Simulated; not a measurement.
The calculation used an electronic-structure code, DFT PBE, scalar-relativistic, plane waves, PAW, and for the lanthanide a 4f-in-core norm-conserving potential. All cells share a 690 eV cutoff and Γ-centred k meshes spaced at most about 0.3 Å⁻¹ (about 0.25 or finer for metals, 2π included). No spin polarisation.

Temperature and zero-point effects are left out.

Two relaxed structures of Li4TmGe:

A. Space group Cmmm (No. 65), orthorhombic, a = 5.087 Å, b = 10.006 Å, c = 4.218 Å. Li on a site of symmetry m2m is surrounded by 2 Ge at 2.62 Å, 4 Li at 2.64 Å, 2 Tm at 2.98 Å, 3 Li at 3.10–3.18 Å and 1 Tm at 3.45 Å; around Li on a site of symmetry 2/m lie 6 Li at 2.54–2.64 Å and 2 Ge at 2.81 Å; around Tm lie 4 Li at 2.98 Å, 4 Ge at 3.30 Å and 10 Li at 3.45–3.51 Å; around Ge lie 4 Li at 2.62 Å, 4 Li at 2.81 Å and 4 Tm at 3.30 Å.

B. Space group Cmmm (No. 65), orthorhombic, a = 4.147 Å, b = 13.788 Å, c = 4.132 Å. Li on its first site is surrounded by 8 Li at 2.93–3.12 Å, 2 Tm at 3.08 Å and 2 Ge at 3.08 Å; Li on its second site is surrounded by 8 Li at 2.93–3.06 Å, 2 Ge at 3.14 Å and 2 Tm at 3.14 Å; around Tm lie 4 Ge at 2.93 Å, 8 Li at 3.08–3.14 Å and 4 Tm at 4.13–4.15 Å; Ge has 4 Tm at 2.93 Å and 8 Li at 3.08–3.14 Å.

**Question.** Which is lower in energy, and by how much?

**Answer.** B is lower, by 59 meV/atom. A has space group Cmmm (No. 65), 17.9 Å³/atom and no gap on its mesh; B has space group Cmmm (No. 65), 19.7 Å³/atom and no gap. Counting Li or Tm atoms around Ge (for each partner element, those within 1.25 times its shortest distance or 1.15 times the sum of covalent radii, where it is the nearest in units of that sum or under 1.3; a plus sign parts groups by distance over the sum of covalent radii), A has Ge 12 and B has Ge 4+8. The lower one is the more open, so pressure narrows the difference. Both come from invented guesses.

Cells relaxed within their symmetry can be saddle points.

The lanthanide is trivalent by construction, without f bands, f moments or other valences.
